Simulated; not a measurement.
Computed with DFT PBE, scalar-relativistic, plane waves, PAW, and for the lanthanide a 4f-in-core norm-conserving potential. Several structures of HoAu₄ from a search were relaxed, and the powder pattern of one of them was computed from 10° to 70° in 2θ (λ = 1.5406 Å).

Cu Kα1 powder pattern (kinematic, no thermal factors).
```json
{"2θ (°)": "12.95", "relative intensity": "6"}
{"2θ (°)": "23.55", "relative intensity": "14"}
{"2θ (°)": "26.06", "relative intensity": "7"}
{"2θ (°)": "30.02", "relative intensity": "24"}
{"2θ (°)": "32.21", "relative intensity": "3"}
{"2θ (°)": "34.85", "relative intensity": "100"}
{"2θ (°)": "39.53", "relative intensity": "12"}
{"2θ (°)": "40.16", "relative intensity": "45"}
{"2θ (°)": "41.89", "relative intensity": "38"}
{"2θ (°)": "46.20", "relative intensity": "44"}
{"2θ (°)": "51.88", "relative intensity": "4"}
{"2θ (°)": "52.29", "relative intensity": "6"}
{"2θ (°)": "52.49", "relative intensity": "3"}
{"2θ (°)": "53.60", "relative intensity": "7"}
{"2θ (°)": "53.80", "relative intensity": "4"}
{"2θ (°)": "56.08", "relative intensity": "8"}
{"2θ (°)": "62.39", "relative intensity": "13"}
{"2θ (°)": "62.84", "relative intensity": "25"}
{"2θ (°)": "67.39", "relative intensity": "15"}
```

Task: Which structure gives it?
A.

Space group I4/m (No. 87). a = 6.774 Å, b = 6.774 Å, c = 4.215 Å, α = 90.00°, β = 90.00°, γ = 90.00°
| atom | site | symmetry | x | y | z |
| --- | --- | --- | --- | --- | --- |
| Ho | 2a | 4/m.. | 0.0000 | 0.0000 | 0.0000 |
| Au | 8h | m.. | 0.1992 | 0.4008 | 0.0000 |

B.

Space group I4/mmm (No. 139). a = 3.927 Å, b = 3.927 Å, c = 13.667 Å, α = 90.00°, β = 90.00°, γ = 90.00°
```json
{"atom": "Ho", "site": "2a", "symmetry": "4/mmm", "x": "0.0000", "y": "0.0000", "z": "0.0000"}
{"atom": "Au", "site": "4e", "symmetry": "4mm", "x": "0.0000", "y": "0.0000", "z": "0.4013"}
{"atom": "Au", "site": "4d", "symmetry": "-4m2", "x": "0.0000", "y": "0.5000", "z": "0.2500"}
```

C.

Space group Immm (No. 71). a = 4.855 Å, b = 5.477 Å, c = 8.427 Å, α = 90.00°, β = 90.00°, γ = 90.00°
```csv
atom,site,symmetry,x,y,z
Ho,2a,mmm,0.0000,0.0000,0.0000
Au,8l,m..,0.5000,0.7488,0.8342
```

Result: B. Its strongest line, at 2θ = 34.85°, has d = λ/(2 sin θ) = 2.573 Å and is the (1 1 2) reflection of the conventional I4/mmm cell with a = 3.927 Å, c = 13.667 Å. The others have their strongest lines at 36.5° (I4/m); 36.9° (Immm). In energy it lies 164 meV/atom above the lowest of those shown.

These are computed cells and needn't be stable.

The lanthanide is trivalent by construction, without f bands, f moments or other valences.

Run times: 3 of the runs behind this (PBE cell relaxation; inputs of 5 atoms) took 3.7 to 8.3 min of wall time each, on one thread of Arm Neoverse V1. Launch command: `dft run input.yaml --threads 1 --pin off --max-ram 2816MiB --backend cpu --events-out ev --progress --plain --runs-dir out`. The hosts were shared, so the times are rough. The program was a development build.
